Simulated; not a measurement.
**Is this Mg₂Zn₃O₅ stable against decomposition?**

Theory: DFT PBE, scalar-relativistic, plane waves, PAW. Settings: cutoff 420 eV, Γ-centred meshes spaced at most about 0.3 Å⁻¹ (2π included), Gaussian smearing. No spin polarisation.

Formation energies are uncorrected and refer to the elements' standard structures at the same level (O₂ as a molecule).

Temperature and zero-point effects are left out.

The competitors are the elements and 18 reference phases of this chemical system (from databases or known types, among them Mg15Zn, Mg2Zn, Mg2Zn11, Mg2ZnO3, Mg3Zn, Mg3ZnO4, Mg5Zn, MgO), relaxed at the same level; some compounds that the Crystallography Open Database lists (Mg21Zn25, Mg4Zn7) aren't among them, so the margin is a lower bound.

The candidate was reached from: Mg and Zn ordered on rock salt sites.

```
CELL_PARAMETERS angstrom
-1.52091 1.52091 10.75450
1.52091 -1.52091 10.75450
1.52091 1.52091 -10.75450
ATOMIC_POSITIONS crystal
Mg 0.30011 0.30011 0.00000
Mg 0.69989 0.69989 0.00000
Zn 0.89922 0.89922 0.00000
Zn 0.10078 0.10078 0.00000
Zn 0.50000 0.50000 0.00000
O 0.79865 0.79865 0.00000
O 0.20135 0.20135 0.00000
O 0.60133 0.60133 0.00000
O 0.00000 0.00000 0.00000
O 0.39867 0.39867 0.00000
```

Question: Where does it stand against these competitors?

Answer: Not stable. Its formation energy is -1.838 eV/atom. The lowest competing mixture at this composition is this:

```
phase       space group             source  share of atoms  ΔE_f (eV/atom)
  MgO   Fm-3m (No. 225)  Materials Project          0.4000          -2.685
  ZnO  P6_3mc (No. 186)                COD          0.6000          -1.424
```

The mixture lies at -1.928 eV/atom, and the candidate lies at least 90 meV/atom above it (91 meV/atom from unrounded values). The candidate matches no cell in the subsets of the Crystallography Open Database and the Materials Project at hand. Whether it is a true minimum wasn't tested by phonons.
